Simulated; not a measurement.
# (001) slabs of rocksalt KBr: levels below vacuum by thickness and ending

Calculated with an electronic-structure code (density functional theory, PAW, plane waves); no spin–orbit coupling unless a column names it. Both faces alike, 1×1 cell, over 10 Å of vacuum, atoms relaxed with PBEsol at the bulk lattice; levels by HSE06 on a 4×4×1 mesh. Either level can be a surface state, most often on bare faces.

| ending | thickness as cut (Å) | top filled level below vacuum (eV) | lowest empty level below vacuum (eV) | gap (eV) | PBEsol gap (eV) |
| --- | --- | --- | --- | --- | --- |
| bare | 9.8 | 6.79 | 1.21 | 5.58 | 4.40 |
| bare | 16.4 | 6.77 | 1.18 | 5.59 | 4.37 |
| bare | 29.5 | 6.80 | 1.18 | 5.61 | 4.35 |

Problem. Estimate the row for the slab of 22.9 Å, ending bare.

Solution. The run gave: ending bare; thickness as cut (Å) 22.9; top filled level below vacuum (eV) 6.79; lowest empty level below vacuum (eV) 1.19; gap (eV) 5.60; PBEsol gap (eV) 4.36.

The band edges hardly depend on thickness: from 9.8 to 29.5 Å the top filled level stays between 6.77 and 6.80 eV below vacuum, and the lowest empty one between 1.18 and 1.21 eV. Each (001) plane holds equal numbers of K⁺ and Br⁻, so no dipole builds up across the slab, and the Madelung potential settles within a few layers. The filled edge is made of compact Br 4p states, which feel little confinement.

The PBEsol gap narrows from 4.40 to 4.35 eV with thickness, as weakening confinement would have it, but the HSE06 gap rises from 5.58 to 5.61 eV. Shifts this small and of opposite sign support no confinement law. The HSE06 gap is also clearly below the measured gap of bulk KBr, probably because its short-range share of exact exchange is too small for so weakly screening a halide. Nor does a steady gap prove that the bulk value has been reached, since a gap bounded by a surface state would be just as steady.

Time and hardware: 11 of the runs behind this (inputs of 2 to 20 atoms) took 1.8 to 32 s of wall time each (median 4.1 s), on one NVIDIA GB200 or GB300 GPU, with 8 threads of Arm Neoverse V2. Of these: PBEsol single point (2 atoms), 1.8 s on one NVIDIA GB300 GPU, with 8 threads; PBEsol relaxation (3 runs, 12 to 20 atoms), 3.1 to 8.9 s each on one NVIDIA GB200 or GB300 GPU, with 8 threads; HSE06 single point (4 runs, 2 to 20 atoms), 9.2 to 32 s each on one NVIDIA GB200 or GB300 GPU, with 8 threads. This isn't a like-for-like benchmark. The hosts were shared, and the program was a development build.
